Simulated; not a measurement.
All numbers below come from DFT PBE, scalar-relativistic, plane waves, PAW. All cells share a 420 eV cutoff and Γ-centred k meshes spaced at most about 0.3 Å⁻¹ (about 0.25 or finer for metals, 2π included). No spin polarisation.

Each guess is relaxed in cell and atoms at zero pressure, on a coarse mesh first where it starts far from rest and then on a converged one. The steps can't lower the symmetry of the start, but it can rise. Energies are static (0 K, no zero-point motion).

Two unrelaxed guesses for Sc3PN2:

A.

```cif
data_structure
_symmetry_space_group_name_H-M 'P-3m1'
_symmetry_Int_Tables_number 164
_cell_length_a 5.0360
_cell_length_b 5.0360
_cell_length_c 5.2202
_cell_angle_alpha 90.000
_cell_angle_beta 90.000
_cell_angle_gamma 120.000
_cell_volume 114.65
loop_
_atom_site_label
_atom_site_type_symbol
_atom_site_symmetry_multiplicity
_atom_site_Wyckoff_symbol
_atom_site_fract_x
_atom_site_fract_y
_atom_site_fract_z
_atom_site_occupancy
Sc1 Sc 3 e 0.50000 0.50000 0.00000 1
P1 P 1 b 0.00000 0.00000 0.50000 1
N1 N 2 d 0.33333 0.66667 0.19000 1
```

B.

```cif
data_structure
_symmetry_space_group_name_H-M 'P-4m2'
_symmetry_Int_Tables_number 115
_cell_length_a 3.4387
_cell_length_b 3.4387
_cell_length_c 7.5363
_cell_angle_alpha 90.000
_cell_angle_beta 90.000
_cell_angle_gamma 90.000
_cell_volume 89.11
loop_
_atom_site_label
_atom_site_type_symbol
_atom_site_symmetry_multiplicity
_atom_site_Wyckoff_symbol
_atom_site_fract_x
_atom_site_fract_y
_atom_site_fract_z
_atom_site_occupancy
Sc1 Sc 1 b 0.50000 0.50000 0.00000 1
Sc2 Sc 2 g 0.00000 0.50000 0.38200 1
P1 P 1 a 0.00000 0.00000 0.00000 1
N1 N 2 g 0.00000 0.50000 0.73400 1
```

Task: Which guess leads to the lower structure, and by how much?

Result: B ends lower, by 39 meV/atom. A: P-3m1 at 19.1 Å³/atom → P6/mmm at 14.5 Å³/atom; B: P-4m2 at 14.9 Å³/atom → P-4m2 at 16.2 Å³/atom. Counting N or P atoms around Sc (for each partner element, those within 1.25 times its shortest distance or 1.15 times the sum of covalent radii, where it is the nearest in units of that sum or under 1.3; a plus sign parts groups by distance over the sum of covalent radii; a slash parts the counts of unlike sites), the end of A has Sc 4+4 and the end of B has Sc 4/1+4. End of A. Conventional cell: a = 5.870 Å, c = 2.916 Å. Sc has 4 N at 2.24 Å, 6 Sc at 2.92–2.93 Å and 4 P at 3.28 Å; around P lie 2 P at 2.92 Å and 12 Sc at 3.28 Å; around N lie 6 Sc at 2.24 Å. End of B. Conventional cell: a = 3.354 Å, c = 8.625 Å. Sc on a site of symmetry -4m2 is surrounded by 4 P at 2.37 Å; around P lie 4 Sc at 2.37 Å; N has 1 Sc at 2.06 Å and 4 Sc at 2.37 Å; 1 more site not described.

Ends held by symmetry can be saddle points. Neither end is the lowest form computed: that has space group Cmmm (No. 65) and lies 139 meV/atom below the better end. Some candidate types were left out of the draw beforehand, so a known form may be missing.
